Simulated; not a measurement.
**Is this SnGe₃O₈ structure a true minimum?**

The cell was found from a structure generator's guess, not taken from experiment.

All numbers below come from DFT PBE, scalar-relativistic, plane waves, PAW. Plane waves to 420 eV, a k mesh through Γ of 6×6×6 on the computed 12-atom cell and Gaussian smearing (0.02 eV); no spin polarisation.

The cell below (12 atoms, space group Cmmm (No. 65)) is relaxed within its symmetry.

```
CELL_PARAMETERS angstrom
3.21022 -3.25636 0.00000
3.21022 3.25636 0.00000
0.00000 0.00000 5.99149
ATOMIC_POSITIONS crystal
Sn 0.50000 0.50000 0.50000
Ge 0.00000 0.00000 0.75670
Ge 0.00000 0.00000 0.24330
Ge 0.50000 0.50000 0.00000
O 0.69905 0.69905 0.76598
O 0.69905 0.69905 0.23402
O 0.80669 0.19331 0.00000
O 0.81871 0.18129 0.50000
O 0.30095 0.30095 0.76598
O 0.30095 0.30095 0.23402
O 0.19331 0.80669 0.00000
O 0.18129 0.81871 0.50000
```

For the test it was strained at random (σ = 1.5 % a component), the atoms were moved at random (σ = 0.05 Å), and all was relaxed again on a coarse 4×4×2 mesh (in the run’s order of axes) with 0.10 eV smearing, with no symmetry imposed.

**Question.** Is the structure stable against such a distortion?

**Answer.** It returns, within 1 meV/atom of the unmoved cell on that mesh and with the same symmetry when read at 0.1 Å. So it is stable against the distortions that fit this cell and that this random move excites. Modes that don't fit the cell aren't tested.

Wall-clock times with 12 atoms in the input, where recorded: PBE single point, 15 s; PBE cell relaxation (2 runs), 2.4 to 3.7 min each. They ran on one thread of Intel Xeon at 2.5 GHz (Skylake/Cascade Lake). The times give a sense of scale, and aren't a controlled comparison. The hosts were shared with other jobs. The program was a development build.
